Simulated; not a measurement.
## Phonon dispersion of SrC6

Theory: DFT PBE, scalar-relativistic, plane waves, PAW. Settings: 420 eV plane-wave cutoff, Γ-centred 12×12×8 mesh, Fermi-Dirac smearing of 0.15 eV. No spin polarisation. Phonons by linear response, acoustic sum rule imposed.

Equilibrium structure at this level:
```yaml
crystal:
  lattice:
    - [4.32914, 0.00000, 0.00000]
    - [-2.16457, 3.74914, 0.00000]
    - [0.00000, 0.00000, 5.07449]
  atoms:
    - { symbol: Sr, position: [0.00000, 0.00000, 0.00000] }
    - { symbol: C, position: [0.33303, 0.00000, 0.50000] }
    - { symbol: C, position: [0.66697, 0.00000, 0.50000] }
    - { symbol: C, position: [0.00000, 0.33303, 0.50000] }
    - { symbol: C, position: [0.00000, 0.66697, 0.50000] }
    - { symbol: C, position: [0.66697, 0.66697, 0.50000] }
    - { symbol: C, position: [0.33303, 0.33303, 0.50000] }
```

The cell was found from a structure generator's guess, not taken from experiment. In a metal, frequencies and elastic constants depend on the k mesh and the smearing, soft modes and shear constants most. The q mesh is coarse, so values between its points are rough.

Force constants from linear response on a 2×2×1 q mesh.

Path: Γ–M–K–Γ–A–L–H–A | L–M | H–K. Only the points of the 2×2×1 mesh were computed; the rest is interpolation, which is rough on so few points. On the mesh no mode is imaginary. Distance along the path (Å⁻¹), then the branches (cm⁻¹, negative for imaginary):
```
0.000  0 0 0 90 90 196 430 430 448 448 690 963 975 1128 1128 1132 1132 1380 1397 1427 1427
0.209  -9 58 64 172 195 236 410 422 458 467 680 889 906 1087 1157 1161 1213 1372 1389 1422 1433
0.419  34 68 77 195 312 370 418 444 468 498 653 757 797 1020 1176 1224 1310 1349 1372 1406 1444
0.628  72 74 87 210 315 421 445 476 533 617 634 646 683 924 1196 1266 1314 1362 1385 1386 1447
0.838  76 89 91 254 254 423 478 561 566 567 588 601 792 798 1209 1281 1294 1366 1371 1427 1434
0.959  78 90 91 258 258 408 488 560 560 561 586 598 806 811 1169 1296 1312 1362 1366 1428 1434
1.080  80 90 94 267 268 378 506 547 548 558 582 589 840 845 1100 1304 1351 1354 1358 1430 1435
1.201  83 88 97 282 283 341 522 539 541 557 572 574 884 888 1020 1314 1340 1342 1394 1428 1432
1.322  86 86 99 301 301 301 528 545 547 547 563 563 930 930 936 1324 1333 1333 1420 1420 1425
1.564  80 87 88 230 342 344 466 514 534 600 612 613 735 1013 1017 1320 1330 1364 1383 1387 1450
1.806  47 71 80 198 344 380 384 488 501 512 643 735 737 1071 1076 1303 1306 1349 1363 1398 1448
2.047  -7 60 66 192 194 269 410 414 463 469 677 876 882 1106 1110 1211 1213 1370 1386 1420 1435
2.289  0 0 0 90 90 196 430 430 448 448 690 963 975 1128 1128 1132 1132 1380 1397 1427 1427
2.444  17 17 38 88 88 193 430 430 448 448 690 963 975 1128 1128 1132 1132 1380 1397 1427 1427
2.599  34 34 75 83 83 182 430 430 448 448 690 963 975 1128 1128 1132 1132 1380 1397 1427 1427
2.754  50 50 75 75 108 164 430 430 448 448 690 963 975 1128 1128 1132 1132 1380 1397 1427 1427
2.908  60 60 66 66 132 145 430 430 448 448 690 963 975 1128 1128 1132 1132 1380 1397 1427 1427
3.118  63 66 133 143 170 235 410 422 458 467 680 889 906 1087 1157 1161 1213 1372 1389 1422 1433
3.327  69 77 135 150 311 369 418 444 467 498 653 757 797 1020 1176 1224 1310 1349 1372 1406 1444
3.537  75 87 137 184 312 421 444 474 533 617 634 646 683 924 1196 1266 1314 1362 1385 1386 1447
3.746  77 91 138 235 254 423 476 561 566 567 588 601 792 798 1209 1281 1294 1366 1371 1427 1434
3.867  78 90 138 240 258 408 487 560 560 561 586 598 806 811 1169 1296 1312 1362 1366 1428 1434
3.988  80 90 138 252 268 377 505 547 548 558 582 589 840 845 1100 1304 1351 1354 1358 1430 1435
4.109  84 89 139 269 283 339 521 539 541 557 572 574 884 888 1020 1314 1340 1342 1394 1428 1432
4.230  87 87 139 287 301 301 527 545 547 547 563 563 930 930 936 1324 1333 1333 1420 1420 1425
4.472  81 88 138 213 340 342 466 513 534 600 612 613 735 1013 1017 1320 1330 1364 1383 1387 1450
4.714  72 80 136 157 344 380 382 488 501 512 643 735 737 1071 1076 1303 1306 1349 1363 1398 1448
4.956  64 67 133 143 191 269 410 414 463 469 677 876 882 1106 1110 1211 1213 1370 1386 1420 1435
5.198  60 60 66 66 132 145 430 430 448 448 690 963 975 1128 1128 1132 1132 1380 1397 1427 1427
5.275  77 91 136 236 254 423 476 561 566 567 588 601 792 798 1209 1281 1294 1366 1371 1427 1434
5.430  77 91 123 242 254 423 477 561 566 567 588 601 792 798 1209 1281 1294 1366 1371 1427 1434
5.585  77 91 104 250 254 423 478 561 566 567 588 601 792 798 1209 1281 1294 1366 1371 1427 1434
5.739  76 91 91 254 254 423 478 561 566 567 588 601 792 798 1209 1281 1294 1366 1371 1427 1434
5.817  87 87 139 287 301 301 527 545 547 547 563 563 930 930 936 1324 1333 1333 1420 1420 1425
5.972  87 87 133 289 301 301 528 545 547 547 563 563 930 930 936 1324 1333 1333 1420 1420 1425
6.126  86 86 119 294 301 301 528 545 547 547 563 563 930 930 936 1324 1333 1333 1420 1420 1425
6.281  86 86 105 299 301 301 528 545 547 547 563 563 930 930 936 1324 1333 1333 1420 1420 1425
6.436  86 86 99 301 301 301 528 545 547 547 563 563 930 930 936 1324 1333 1333 1420 1420 1425
```

Timing: the PBE phonon run behind this took 9.9 min (wall time) on one thread of Intel Xeon 6975P-C (Granite Rapids), with a peak memory of 1.4 GiB. Launch command: `dft run input.yaml --threads 1 --pin off --max-ram 2048MiB --backend cpu --events-out ev --progress --plain --runs-dir out`. The host was shared with other jobs. The program was a development build.
